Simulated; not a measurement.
## Two states of LiVO$_{2}$

```
Li V O
1.0
     0.00000    4.88683    0.00000
    -1.41071    0.81447    4.77440
     1.41071    0.81447    4.77440
Li V O
2 2 4
Direct
  0.00000 0.00000 0.00000
  0.50000 0.50000 0.50000
  0.25000 0.25000 0.25000
  0.75000 0.75000 0.75000
  0.38125 0.85625 0.85625
  0.88125 0.35625 0.35625
  0.11875 0.64375 0.64375
  0.61875 0.14375 0.14375
```

Single point with PBE, with U_eff = 2.81 eV on V d, V = 0.98 eV between V d and O p within 2.303 Å (all-electron-ortho-atomic projectors). Cutoff 420 eV, PAW datasets, 4×7×7 Γ-centred k mesh, tetrahedron filling.

State A: V3 up, V4 down (collinear spin). State B: V3 up, V4 up (collinear spin).

Problem. Compare the two self-consistent states.

Solution. State A is lower by 14.3 meV an atom at zero smearing.

```json
{"state": "A", "free energy (meV/atom)": "0.0", "largest moment in a small sphere (μB)": "1.36", "net moment (μB/cell)": "0.00", "gap on mesh (eV)": "1.33", "pressure (GPa)": "38.1", "largest force (eV/Å)": "3.63"}
{"state": "B", "free energy (meV/atom)": "14.3", "largest moment in a small sphere (μB)": "1.43", "net moment (μB/cell)": "4.00", "gap on mesh (eV)": "1.29", "pressure (GPa)": "39.2", "largest force (eV/Å)": "3.52"}
```

Origin: a known structure type with other elements, at an estimated volume, so it need not be a known compound. Caveats: empty levels are not fully converged; atoms or cell far from equilibrium; forces and stress under tetrahedra may miss the slope of the energy; an odd or shifted mesh can miss the band edges, so this level's true gap may be smaller.

Time and hardware: two timed runs behind this (inputs of 8 atoms) needed 3.2 min of wall time each, on one thread (processor not recorded). The program was a development build.
